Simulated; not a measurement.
All numbers below come from an electronic-structure code, DFT PBE, scalar-relativistic, plane waves, PAW. All cells share a 420 eV cutoff and Γ-centred k meshes spaced at most about 0.3 Å⁻¹ (about 0.25 or finer for metals, 2π included). No spin polarisation.

These are static total energies at zero pressure.

Two relaxed structures of ScSbSe₃:

A.

```
CELL_PARAMETERS angstrom
4.04175 0.00000 0.00000
0.00000 4.04175 0.00000
0.00000 0.00000 8.49064
ATOMIC_POSITIONS crystal
Sc 0.00000 0.00000 0.79842
Sb 0.50000 0.50000 0.55454
Se 0.00000 0.00000 0.48574
Se 0.50000 0.00000 0.01364
Se 0.00000 0.50000 0.01364
```

B.

```
CELL_PARAMETERS angstrom
5.12692 0.00000 0.00000
0.00000 5.12692 0.00000
0.00000 0.00000 5.12692
ATOMIC_POSITIONS crystal
Sc 0.50000 0.50000 0.50000
Sb 0.00000 0.00000 0.00000
Se 0.00000 0.50000 0.50000
Se 0.50000 0.50000 0.00000
Se 0.50000 0.00000 0.50000
```

Question: Which form is favoured at zero pressure, and by what margin per atom?

Answer: A is lower, by 205 meV/atom. A has space group P4mm (No. 99), 27.7 Å³/atom and no gap on its mesh; B has the cubic perovskite type, space group Pm-3m (No. 221), 27.0 Å³/atom and no gap. Counting Se atoms around Sb and Sc (those within 1.25 times the shortest such distance or 1.15 times the sum of covalent radii, 1.27 where that leaves under three; the shortest distance is added where it exceeds 1.18 times the sum of covalent radii), A has Sc 5, Sb 4 and B has Sc 6, Sb 12 from 3.6 Å. In A, Sc has 5 Se at 2.65–2.72 Å; around Sb lie 4 Se at 2.92 Å; around Se on a site of symmetry 4mm lie 1 Sc at 2.65 Å and 4 Sb at 2.92 Å; 1 more site not described. In B, around Sc lie 6 Se at 2.56 Å; Sb is surrounded by 12 Se at 3.63 Å; Se is surrounded by 2 Sc at 2.56 Å, 4 Sb at 3.63 Å and 8 Se at 3.63 Å. Both come from invented guesses.

Weakly bound directions are ill-defined at this level, which has no dispersion term (P4mm), and this can change margins and order among such cells. These runs have no spin–orbit coupling, which can matter for Sb. Cells relaxed within their symmetry can be saddle points.
